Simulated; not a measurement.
**Guessed and relaxed cells of Pd**

The guess for Pd was made by a generator: ordered sheet modelled on a layer of In (ordering 1 of 3 Pd left empty). Its size is a rough estimate.

This is a two-dimensional sheet: the third axis spans vacuum and isn't periodic. Symmetry isn't written into the files.

POSCAR.start

```
Pd
1.0
     4.70436   -2.71607    0.00000
     0.00000    5.43213    0.00000
     0.00000    0.00000   14.00000
Pd
2
Direct
  0.66667 0.33333 0.50000
  0.33333 0.66667 0.50000
```

Theory: DFT PBE, scalar-relativistic, plane waves, PAW. Cutoff 420 eV, Gaussian smearing, Γ-centred meshes. In-plane cell and atoms relax first on a coarse mesh and then on a finer one. In metals the finer mesh still leaves noise of several meV/atom or more. The steps can't lower the symmetry of their start. No spin polarisation.

POSCAR.end

```
Pd
1.0
     3.70731   -2.14042    0.00000
     0.00000    4.28083    0.00000
     0.00000    0.00000   23.80000
Pd
2
Cartesian
  2.4715 0.0000 7.0000
  1.2358 2.1404 7.0000
```

The symmetry stays p6/mmm (No. 80). The area per atom shrinks by 37.9 %, from 12.8 to 7.9 Å². The shortest distance goes from 3.14 Å (Pd–Pd) to 2.47 Å (Pd–Pd). The energy falls by about 0.89 eV/atom (the start's value is from the coarse mesh). The program sets the height of the box itself, so the height of the cell differs between start and end.

```json
{
  "Layer group": "p6/mmm (No. 80)",
  "In-plane cell": "a = 4.281 Å, b = 4.281 Å, γ = 120.0°",
  "Area per atom": "7.94 Å²",
  "Thickness between the outermost nuclei": "0.00 Å",
  "Energy over the standard state": "+1.75 eV/atom",
  "Gap on the 18×18×1 mesh of the 2-atom cell": "0 eV (a metal)"
}
```

Energies count from the standard state of Pd at the same level. So it is a metastable form at best.

The last run used Gaussian smearing of 0.10 eV. The cell is a metal run without spin; a magnetic state may lie lower. A structure relaxed within its symmetry needn't be a true minimum. In all, the 3 runs took 2.1 min on 1 thread of Arm Neoverse V2, with other jobs on the host.
